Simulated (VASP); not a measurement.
Wanted: the native input for a VASP 6.6.1 run.

- Task: relaxation of cell and atoms
- Functional: LDA
- Potentials or basis: VASP PAW LDA potentials, release 64 (Rh_pv)
- Cutoff: 520 eV
- k mesh: 20 × 20 × 4
- Occupations: methfessel-paxton, width 0.1 eV
- Spin: no spin polarisation
- Dipole correction: no
- Further INCAR settings: ALGO = Fast; EDIFF = 1e-06; IBRION = 2; EDIFFG = -0.01; NSW = 90; ISIF = 3

The structure of Rh (an interface model) lies in POSCAR:

```
Rh
1.0
    2.6563031600      0.0000000000      0.0000000000
   -1.3281515800      2.3004260400      0.0000000000
    0.0000000000      0.0000000000     23.8574830500
Rh
11
Direct
    0.0000000000      0.0000000000      0.0000000000
    0.3333330000      0.6666670000      0.0909091100
    0.6666670000      0.3333330000      0.1818182100
    0.0000000000      0.0000000000      0.2727273200
    0.3333330000      0.6666670000      0.3636364200
    0.6666670000      0.3333330000      0.4545455300
    0.0000000000      0.0000000000      0.5454546400
    0.3333330000      0.6666670000      0.6363637400
    0.6666670000      0.3333330000      0.7272728500
    0.0000000000      0.0000000000      0.8181819500
    0.3333330000      0.6666670000      0.9090910600
```

The cell was built by a generator and needn't be a form met in nature.

The input as run:

INCAR

```
SYSTEM = Rh
PREC = Accurate
ENCUT = 520
EDIFF = 1E-6
ISMEAR = 1
SIGMA = 0.1
LREAL = .False.
LASPH = .True.
NELM = 120
ALGO = Fast
ISIF = 3
LWAVE = .False.
LCHARG = .False.
IBRION = 2
NSW = 90
EDIFFG = -0.01
LATTICE_CONSTRAINTS = .FALSE. .FALSE. .TRUE.
KPAR = 4
```

KPOINTS

```
regular mesh
0
Gamma
  20 20 4
  0 0 0
```

Potentials or basis: VASP PAW LDA potentials, release 64 (Rh_pv).

Run with:

```console
$ cat potpaw_LDA.64/Rh_pv/POTCAR > POTCAR
$ mpirun -np 4 vasp_std > vasp.out
```

It gave:

- Relaxed volume: 13.26 Å³/atom
- Relaxed cell: a = 2.656 Å, b = 2.656 Å, c = 23.868 Å, α = 90.00°, β = 90.00°, γ = 120.00°
- Space group after relaxing (to 0.05 Å): P-3m1 (No. 164)
- Energy gained by relaxing: 0.1 meV/atom
- Ionic steps: 10
- Pressure after relaxing: 0.2 GPa
- Largest force after relaxing: 0.006 eV/Å
- Band gap on the k mesh: none (metal or under the smearing width)

Wall time 75 min on 4 MPI ranks on Intel(R) Xeon(R) Platinum 8559C (Emerald Rapids), with other jobs on the host, peak memory 1.3 GiB a rank.
